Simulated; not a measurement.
Theory: DFT PBE, scalar-relativistic, plane waves, PAW. Settings: cutoff 420 eV, Γ-centred meshes spaced at most about 0.3 Å⁻¹, and about 0.25 Å⁻¹ or finer for metals (2π included), Gaussian smearing. No spin polarisation.

Each guess is relaxed in cell and atoms at zero pressure, on a coarse mesh first where it starts far from rest and then on a converged one. The steps can't lower the symmetry of the start, but it can rise. Energies are static (0 K, no zero-point motion).

Two unrelaxed guesses for ZrB4C:

Guess 1.

```cif
data_structure
_symmetry_space_group_name_H-M 'F-43m'
_symmetry_Int_Tables_number 216
_cell_length_a 6.4390
_cell_length_b 6.4390
_cell_length_c 6.4390
_cell_angle_alpha 90.000
_cell_angle_beta 90.000
_cell_angle_gamma 90.000
_cell_volume 266.97
loop_
_atom_site_label
_atom_site_type_symbol
_atom_site_symmetry_multiplicity
_atom_site_Wyckoff_symbol
_atom_site_fract_x
_atom_site_fract_y
_atom_site_fract_z
_atom_site_occupancy
Zr1 Zr 4 d 0.25000 0.25000 0.75000 1
B1 B 16 e 0.87501 0.37501 0.87501 1
C1 C 4 a 0.00000 0.00000 0.00000 1
```

Guess 2.

```cif
data_structure
_symmetry_space_group_name_H-M 'Amm2'
_symmetry_Int_Tables_number 38
_cell_length_a 3.0400
_cell_length_b 6.4298
_cell_length_c 5.8083
_cell_angle_alpha 90.000
_cell_angle_beta 90.000
_cell_angle_gamma 90.000
_cell_volume 113.53
loop_
_atom_site_label
_atom_site_type_symbol
_atom_site_symmetry_multiplicity
_atom_site_Wyckoff_symbol
_atom_site_fract_x
_atom_site_fract_y
_atom_site_fract_z
_atom_site_occupancy
Zr1 Zr 2 b 0.50000 0.00000 0.50044 1
B1 B 2 a 0.00000 0.00000 0.03866 1
B2 B 4 d 0.00000 0.25646 0.48017 1
B3 B 2 b 0.50000 0.00000 0.07077 1
C1 C 2 a 0.00000 0.00000 0.68569 1
```

Question: Where do they end, and which end is lower?

Answer: Guess 2 ends lower, by 1.08 eV/atom. Guess 1: F-43m at 11.1 Å³/atom → F-43m at 8.8 Å³/atom; Guess 2: Amm2 at 9.5 Å³/atom → Amm2 at 8.8 Å³/atom. The shortest distance is 1.85 Å (B–B) in the end of guess 1 and 1.55 Å (B–C) in the end of guess 2. The end of guess 1 holds B–B units of three or more atoms (shortest 1.85 Å); the end of guess 2 holds B–B chains (shortest 1.80 Å). End of guess 1. Conventional cell: a = 5.963 Å. Around Zr lie 12 B at 2.50 Å and 4 C at 2.58 Å; B is surrounded by 3 B at 1.85 Å, 3 B at 2.37 Å, 3 C at 2.45 Å and 3 Zr at 2.50 Å; C is surrounded by 12 B at 2.45 Å and 4 Zr at 2.58 Å. End of guess 2. Conventional cell: a = 3.058 Å, b = 4.694 Å, c = 7.354 Å. Around Zr lie 2 C at 2.41 Å, 6 B at 2.47–2.48 Å, 9 B at 2.81–2.97 Å and 2 Zr at 3.06 Å; B on a site of symmetry mm2 is surrounded by 1 C at 1.55 Å, 4 B at 1.80–1.86 Å, 2 B at 2.56 Å and 4 Zr at 2.81 Å; C has 3 B at 1.55 Å and 2 Zr at 2.41 Å; 2 more sites not described.

Ends held by symmetry can be saddle points. Even the lowest of the cells shown lies +0.05 eV/atom against the elements. Some types were kept out of the candidates beforehand, so the set may lack a known form.
